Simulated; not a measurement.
# K2Si: from a trial structure to a relaxed crystal

Level of theory: DFT PBE, scalar-relativistic, plane waves, PAW. Cutoff 420 eV, Γ-centred k mesh, Gaussian smearing, no spin polarisation in the final step.

K2Si was placed on the anti-cadmium chloride structure type (R-3m, No. 166), with Si in place of Cd, K in place of Cl, at a guessed volume.

```
K Si
1.0
     2.05819    1.18830    6.21626
    -2.05819    1.18830    6.21626
     0.00000   -2.37659    6.21626
K Si
2 1
Cartesian
  0.0000 0.0000 13.9866
  0.0000 0.0000 4.6622
  0.0000 0.0000 0.0000
```

Cell and atoms relax at zero pressure; the relaxation can't lower the symmetry of the start. After a coarse first stage the cell is made exact in the group found at 0.06 Å.

Energies over the elements count from the elements' standard structures at the same level, with no empirical corrections.

Which crystal results?

It keeps R-3m (No. 166), but not the shape of the type it started on. Conventional cell: a = 5.652 Å, c = 14.755 Å. Around K lie 4 Si at 3.52–3.61 Å and 6 K at 3.99–4.18 Å; Si has 8 K at 3.52–3.61 Å.

```cif
data_structure
_symmetry_space_group_name_H-M 'R-3m:H'
_symmetry_Int_Tables_number 166
_cell_length_a 5.6522
_cell_length_b 5.6522
_cell_length_c 14.7547
_cell_angle_alpha 90.000
_cell_angle_beta 90.000
_cell_angle_gamma 120.000
_cell_volume 408.23
loop_
_atom_site_label
_atom_site_type_symbol
_atom_site_symmetry_multiplicity
_atom_site_Wyckoff_symbol
_atom_site_fract_x
_atom_site_fract_y
_atom_site_fract_z
_atom_site_occupancy
K1 K 6 c 0.00000 0.00000 0.75525 1
Si1 Si 3 a 0.00000 0.00000 0.00000 1
```

What are its volume, energy, density and gap?

The volume per atom is 45.36 Å³. The density is 1.30 g/cm³. The energy over the elements is 0.54 eV/atom. The gap on the 12×12×12 mesh is 0 eV (a metal).

The final run used a 12×12×12 mesh on its 3-atom cell and 0.10 eV smearing. For metals, differences of a few meV/atom aren't resolved. A later test with randomly moved atoms came back to it.

Cost: 5 runs of about 4.2 core-minutes in all, on Intel Xeon 6975P-C (Granite Rapids) (shared hosts).